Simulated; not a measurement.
# MnB₂H₈, one structure, two calculations

Cell: a COD entry, ions relaxed with PBE at fixed cell.

```xyz
22
Lattice="5.5526 0.0000 0.0000 0.0000 5.5526 0.0000 0.0000 0.0000 6.0727" Properties=species:S:1:pos:R:3 pbc="T T T"
Mn    0.0000    0.0000    3.0364
Mn    2.7763    2.7763    0.0000
B     1.4004    1.3759    1.5182
B     1.3759    4.1522    4.5545
B     4.1522    4.1767    1.5182
B     4.1767    1.4004    4.5545
H     1.2271    0.1718    1.3356
H     0.1718    4.3255    4.7371
H     4.3255    5.3808    1.3356
H     5.3808    1.2271    4.7371
H     1.5492    2.9481    4.3719
H     2.6045    1.5492    1.7008
H     4.0034    2.6045    4.3719
H     2.9481    4.0034    1.7008
H     1.9675    4.5994    5.5420
H     4.5994    3.5851    0.5307
H     3.5851    0.9532    5.5420
H     0.9532    1.9675    0.5307
H     0.8088    1.8231    2.5056
H     3.7295    0.8088    3.5671
H     4.7438    3.7295    2.5056
H     1.8231    4.7438    3.5671
```

Atom numbers follow the list; atoms alike are taken as one site, whose name carries the number of the first.

First run. Computed with an electronic-structure code: DFT, PBE, plane waves and PAW, scalar-relativistic, collinear spin, 420 eV cutoff, Γ-centred 5×5×5 k-points, Fermi–Dirac smearing 0.02 eV. Start moments as typed (μB): 5 -5 0 0 0 0 0 0 0 0 0 0 0 0 0 0 0 0 0 0 0 0 by atom.

```
site  atom  V_zz (10²¹ V/m²)     η  m (μB)
  Mn     1             -0.89  0.00    3.90
   B     3              0.46  0.04    0.00
  H7     7              1.69  0.19    0.01
 H15    15              1.64  0.21    0.00
```

Second run. The same atoms and settings, except that the functional is r2SCAN and the cutoff is 500 eV.

Problem. Given the first result, estimate the second.

Solution. 

```csv
site,atom,V_zz,η,change of V_zz,m (μB)
Mn,1,-0.85,0.00,+0.04,4.02
B,3,0.41,0.05,-0.05,0.00
H7,7,1.68,0.20,-0.01,0.00
H15,15,1.63,0.22,-0.01,0.00
```

The largest change of V_zz is on B, from 0.46 to 0.41. In per cent, |V_zz| changes by -5 on Mn, -1 to 0 on H (all sites that start above 0.5). The absolute magnetisation of the cell goes from 9.6 to 9.8 μB.

The lattice is static: at room temperature BH₄ may turn and average the couplings of its hydrogen. The magnetic order is the one that the run reached from its start moments, not necessarily the measured one.
For the second run: The program didn't check the stability of this electronic state in full, so a lower one may lie near.

Timing: of two timed runs behind this (inputs of 22 atoms), the shorter took 78 s of wall time and the longer 3.1 min, on one thread of Arm Neoverse V2. Launch command: `dft run input.yaml --threads 1 --pin off --max-ram 3072MiB --backend cpu --events-out ev --progress --plain --runs-dir out`. The hosts were shared, so the times are rough. The program was a development build.
